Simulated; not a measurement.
A crystal relaxed with r2SCAN in a plane-wave code has space group Pm (No. 6) and a = 6.552 Å, b = 3.982 Å, c = 6.906 Å, β = 90.0°.

```
atom  site       x       y       z
   P    1a  0.9967  0.0000  0.6745
   P    1b  0.0008  0.5000  0.1596
   P    1b  0.4985  0.5000  0.8299
  Xx    1a  0.5056  0.0000  0.3366
  Al    1a  0.3627  0.0000  0.6884
  Al    1b  0.3619  0.5000  0.1433
  Al    1b  0.8674  0.5000  0.8336
  Al    1a  0.9064  0.0000  0.3341
```

The r2SCAN gap is indirect, 1.07 eV (Γ to D), below the direct gap of 1.16 eV at Γ. With HSE06 the valence top lies at Γ and the conduction bottom at D, 1.39 eV higher; the smallest vertical gap, at Γ, is 1.49 eV. PBE gives an indirect gap of 0.78 eV, from Γ to D; the least direct gap is 0.87 eV at Γ. Meshes: r2SCAN 4×6×4, HSE06 2×4×2, PBE 4×6×4.

Task: Which element is Xx?
A. As
B. Bi
C. Nb
D. Sb

Result: D. Xx is Sb: an ordered 8-atom cell of Al4SbP3 on the wurtzite lattice (Pm). P has 4 Al at 2.40–2.43 Å; P has 4 Al at 2.37–2.41 Å; P has 4 Al at 2.34–2.42 Å; Sb has 4 Al at 2.58–2.63 Å; Al has 3 P at 2.39–2.40 Å and 1 Sb at 2.60 Å; Al has 2 P at 2.34–2.37 Å and 2 Sb at 2.58 Å; Al has 4 P at 2.41–2.43 Å; Al has 3 P at 2.41–2.42 Å and 1 Sb at 2.63 Å.

Spin-unpolarised throughout. Whether this structure exists isn't addressed.

Spin-orbit coupling is left out, which matters wherever the heavy atoms make up the band edges.

The meshes of the hybrids are coarse, so their gaps aren't converged to the digits shown.

Cost: 6 timed runs behind this (inputs of 8 atoms) took 14 to 69 s of wall time each (median 48 s), on 4 threads of Arm Neoverse V1. Of these: PBE band structure, 14 s; r2SCAN single point, 14 s; PBE relaxation, 40 s; r2SCAN relaxation, 57 s; HSE06 single point, 68 s. This isn't a like-for-like benchmark. The hosts were shared, so the times are rough. The program was a development build.
